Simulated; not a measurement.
Method: DFT PBE, scalar-relativistic, plane waves, PAW. Settings: cutoff 420 eV, Γ-centred meshes spaced at most about 0.3 Å⁻¹, and about 0.25 Å⁻¹ or finer for metals (2π included), Gaussian smearing. Spin is collinear in cells that carry moments; the others ran without spin or lost their moments.

Temperature and zero-point effects are left out.

**Question.** Which of these relaxed structures of Sc₄S₃ is the lowest in energy?
A. (no moments) Space group R-3m (No. 166), trigonal, a = 3.623 Å, c = 35.275 Å. Around Sc on its first site lie 3 S at 2.57 Å; Sc on its second site has 6 S at 2.57–2.63 Å; around S on a site of symmetry 3m lie 6 Sc at 2.57 Å; around S on a site of symmetry -3m lie 6 Sc at 2.63 Å.
B. (parallel moments up to 0.2 μB) Space group P-3m1 (No. 164), trigonal, a = 3.529 Å, c = 12.510 Å. Sc on its first site is surrounded by 6 S at 2.56–2.67 Å; Sc on its second site has 3 S at 2.65 Å; S on a site of symmetry 3m has 6 Sc at 2.65–2.67 Å; around S on a site of symmetry -3m lie 6 Sc at 2.56 Å.
C. (no moments) Space group P-6m2 (No. 187), hexagonal, a = 3.589 Å, c = 12.251 Å. Sc on its first site is surrounded by 6 S at 2.55–2.66 Å; Sc on its second site is surrounded by 3 S at 2.51 Å and 1 Sc at 3.11 Å; around S on a site of symmetry 3m lie 6 Sc at 2.51–2.55 Å; S on a site of symmetry -6m2 is surrounded by 6 Sc at 2.66 Å.
D. (no moments) Space group Pm-3m (No. 221), cubic, a = 5.143 Å. Sc on a site of symmetry m-3m is surrounded by 6 S at 2.57 Å; around Sc on a site of symmetry 4/mmm lie 4 S at 2.57 Å; S has 6 Sc at 2.57 Å.

**Answer.** A. The next of these, D, lies 48 meV/atom higher. Counting S atoms around Sc (those within 1.25 times the shortest such distance or 1.15 times the sum of covalent radii, 1.27 where that leaves under three; a slash parts the counts of unlike sites): A has Sc 3/6; D has Sc 4/6; C has Sc 3/6; B has Sc 3/6. All come from invented guesses.

The k mesh leaves some 4 meV/atom of noise in the energy of each metallic cell. Another magnetic order may lie lower. Cells relaxed within their symmetry can be saddle points. Some candidate types were left out of the draw beforehand, so a known form may be missing.
